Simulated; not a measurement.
All numbers below come from DFT PBE, scalar-relativistic, plane waves, PAW. All cells share a 420 eV cutoff and Γ-centred k meshes spaced at most about 0.3 Å⁻¹ (about 0.25 or finer for metals, 2π included). No spin polarisation.

All energies are static (0 K, no zero-point motion).

Compare these two cells of Ti₃C₂, each relaxed at this level.

1.

```xyz
5
Lattice="3.0956 0.0000 0.0000 -1.5478 2.6809 0.0000 0.0000 0.0000 7.3079" Properties=species:S:1:pos:R:3 pbc="T T T"
Ti    0.0000    0.0000    0.0000
Ti    0.0000    1.7873    4.9614
Ti    1.5478    0.8936    2.3464
C     0.0000    1.7873    1.2898
C     1.5478    0.8936    6.0181
```

2.

```xyz
5
Lattice="1.5364 0.8870 7.5965 -1.5364 0.8870 7.5965 0.0000 -1.7741 7.5965" Properties=species:S:1:pos:R:3 pbc="T T T"
Ti    0.0000    0.0000    9.9522
Ti    0.0000    0.0000   12.8372
Ti    0.0000    0.0000    0.0000
C     0.0000    0.0000   16.4914
C     0.0000    0.0000    6.2981
```

Task: Which would you expect to be lower, and how large is the difference?

Result: Cell 1 is lower, by 36 meV/atom. Cell 1 has space group P-3m1 (No. 164), 12.1 Å³/atom and no gap on its mesh; cell 2 has space group R-3m (No. 166), 12.4 Å³/atom and no gap. Counting C atoms around Ti (those within 1.25 times the shortest such distance or 1.15 times the sum of covalent radii; a slash parts the counts of unlike sites), cell 1 and cell 2 both have Ti 3/6. Both come from invented guesses. Shaken at random and relaxed again, cell 1 came back. Checks on cell 1: no imaginary mode on a 3×3×1 q mesh.

Cells without such a test can be saddle points.

Both cells are built from the same Ti–C–Ti–C–Ti slabs, with carbon in octahedral sites, so the 36 meV/atom mainly reflects how the slabs are stacked. In cell 1 the facing Ti layers are staggered, and the metal sublattice keeps the cubic close-packed sequence of rocksalt TiC, with every third carbon layer missing. In cell 2 these layers sit directly atop one another, leaving trigonal-prismatic voids. Each surface Ti then has one close neighbour across the gap instead of three somewhat more distant ones. This less efficient packing pushes the slabs apart and accounts for the larger volume, 12.4 against 12.1 Å³/atom. The preference for cell 1 probably comes from better multicentre Ti–Ti d bonding and less head-on repulsion, since the Ti–C coordination is the same in both. The contact between slabs is metallic, not a van der Waals gap as in terminated MXenes. The comparison doesn't establish that gathering the carbon vacancies into whole planes is better than distributing them through the rocksalt lattice.
